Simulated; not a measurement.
SrTe built on the NiAs prototype, relaxed with r2SCAN, was run in a plane-wave code under altered settings. All numbers are computed, without spin polarisation but where a row says otherwise.

```
Sr Te
1.0
     4.66141    0.00000    0.00000
    -2.33070    4.03690    0.00000
     0.00000    0.00000    8.10679
Sr Te
2 2
Direct
  0.00000 0.00000 0.00000
  0.00000 0.00000 0.50000
  0.33333 0.66667 0.25000
  0.66667 0.33333 0.75000
```

The base run's other keys:
```yaml
kpoints:
  mp_grid: { grid: [6, 6, 2] }
hamiltonian:
  xc: hse06
scf:
  occupations: { method: fixed }
  n_extra_bands: 5
```

It takes 13 iterations with 2997 plane waves at 420 eV and 14 k points, and leaves a mean stress of -0.12 GPa. The gap over this mesh is 2.634 eV.

Outcomes, with energy and stress as changes against the base:

| setting | outcome | ΔF (meV/atom) | Δ mean stress (GPa) | gap on the mesh (eV) | iterations |
| --- | --- | --- | --- | --- | --- |
| PBE hybrid, exx coeff 0.3, omega 0.3 1/Å | converged | – | 0.0 | 2.575 | 13 |
| PBE hybrid, exx coeff 0.15, omega 0.1 1/Å | converged | – | +0.1 | 2.496 | 12 |
| scf.convergence.dr2_threshold: 1.0 | converged, warned | 0.0 | 0.0 | 2.634 | 17 |

A dash marks a value that wasn't obtained or can't be compared. Stress is positive in compression. The base's mesh is coarse for a hybrid, so its own values aren't converged.

- PBE hybrid, exx coeff 0.3, omega 0.3 1/Å. That is 30 % exact exchange, screened with ω = 0.3 1/Å, against HSE06's 25 % screened at 0.208 1/Å. The mean stress moves by 0.0 GPa and the gap on the mesh by -0.059 eV (to 2.575). Totals of different functionals aren't comparable.
- PBE hybrid, exx coeff 0.15, omega 0.1 1/Å. That is 15 % exact exchange, screened with ω = 0.1 1/Å, against HSE06's 25 % screened at 0.208 1/Å. The mean stress moves by +0.1 GPa and the gap on the mesh by -0.138 eV (to 2.496). Totals of different functionals aren't comparable. The program warns that on this mesh the truncation of the exchange isn't bounded, so part of the change can be an error of the mesh.
- scf.convergence.dr2_threshold: 1.0. It converges in 17 iterations against the base's 13. Even so loose a threshold leaves the results unchanged here, which can't be counted on. Warned: force scf threshold loose.

Within 1 meV an atom, 0.1 GPa and 0.005 eV of the base stay: scf.convergence.dr2_threshold: 1.0.

No spin-orbit coupling is included; it can move band edges with weight on the heavy atoms by tenths of an eV.

The meshes of the hybrids are coarse, so their gaps aren't converged to the digits shown.

Time and hardware: 4 timed runs behind this (inputs of 4 atoms) needed 28 to 33 s of wall time each, on 4 threads (processor not recorded). Of these: HSE06 single point, 30 s. Launch command: `dft run input.yaml --threads 4 --pin off --max-ram 3686MiB --backend cpu --events-out ev --progress --plain --runs-dir out`. The program was a development build.
